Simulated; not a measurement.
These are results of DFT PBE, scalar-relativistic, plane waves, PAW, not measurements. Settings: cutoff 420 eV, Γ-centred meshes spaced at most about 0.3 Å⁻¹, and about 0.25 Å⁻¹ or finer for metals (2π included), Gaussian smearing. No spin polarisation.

These are static total energies at zero pressure.

Compare these two cells of HfBi₃O, each relaxed at this level.

A. Space group P6/mmm (No. 191), hexagonal, a = 6.627 Å, c = 3.861 Å. Hf is surrounded by 2 O at 1.93 Å, 6 Bi at 3.31 Å and 2 Hf at 3.86 Å; around Bi lie 2 Hf at 3.31 Å, 4 Bi at 3.31 Å, 4 O at 3.84 Å and 2 Bi at 3.86 Å; O has 2 Hf at 1.93 Å and 12 Bi at 3.84 Å.

B. Space group P6/mmm (No. 191), hexagonal, a = 6.531 Å, c = 3.868 Å. Hf has 2 O at 1.93 Å, 12 Bi at 3.80 Å and 2 Hf at 3.87 Å; around Bi lie 4 Bi at 3.27 Å, 2 O at 3.27 Å, 4 Hf at 3.80 Å and 2 Bi at 3.87 Å; around O lie 2 Hf at 1.93 Å and 6 Bi at 3.27 Å.

Task: Which placement of the atoms is lower in energy, and by how much?

Result: A is lower, by 232 meV/atom. The two share one framework of sites and differ in which element sits where. A has space group P6/mmm (No. 191), 29.4 Å³/atom and no gap on its mesh; B has space group P6/mmm (No. 191), 28.6 Å³/atom and no gap. Counting Bi or Hf atoms around O (for each partner element, those within 1.25 times its shortest distance or 1.15 times the sum of covalent radii, where it is the nearest in units of that sum or under 1.3), A and B both have O 2. Both come from invented guesses.

These runs have no spin–orbit coupling, which can matter for Bi and Hf. A magnetic state wasn't ruled out in cells without spin, among them P6/mmm at 29.4 Å³/atom, P6/mmm at 28.6 Å³/atom.
